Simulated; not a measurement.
## Y₂CdO₄ (P3m1) at 2 levels of theory

One geometry, relaxed with PBE; plane waves with PAW potentials, scalar-relativistic. No spin polarisation. Gaps are the least over mesh and band path; pressure is positive in compression.

```yaml
crystal:
  lattice:
    - [3.67486, 0.00000, 0.00000]
    - [-1.83743, 3.18253, 0.00000]
    - [0.00000, 0.00000, 9.59272]
  atoms:
    - { symbol: Y, position: [0.66667, 0.33333, 0.37701] }
    - { symbol: Y, position: [0.33333, 0.66667, 0.02632] }
    - { symbol: Cd, position: [0.00000, 0.00000, 0.71204] }
    - { symbol: O, position: [0.33333, 0.66667, 0.78659] }
    - { symbol: O, position: [0.33333, 0.66667, 0.26477] }
    - { symbol: O, position: [0.00000, 0.00000, 0.47928] }
    - { symbol: O, position: [0.00000, 0.00000, 0.02200] }
```

```json
{"level": "PBE", "cutoff (eV)": "420", "k mesh": "12×12×4", "gap (eV)": "1.95", "pressure (GPa)": "0.0"}
```

Q: What comes out on the same cell with PBEsol?

A:
| level | cutoff (eV) | k mesh | gap (eV) | pressure (GPa) |
| --- | --- | --- | --- | --- |
| PBEsol | 420 | 12×12×4 | 1.85 | -4.4 |

The structure comes from a generated guess; another structure or a mixture of phases may lie lower.

Wall-clock times with 7 atoms in the input, where recorded: PBE cell relaxation (2 runs), 1.7 to 6.3 min each; PBEsol single point, 6.7 min; PBE single point, 6.9 min. They ran on one thread of Intel Xeon at 2.5 GHz (Skylake/Cascade Lake). Each time covers all that its run computed. The hosts were shared, so the times are rough. The program was a development build.
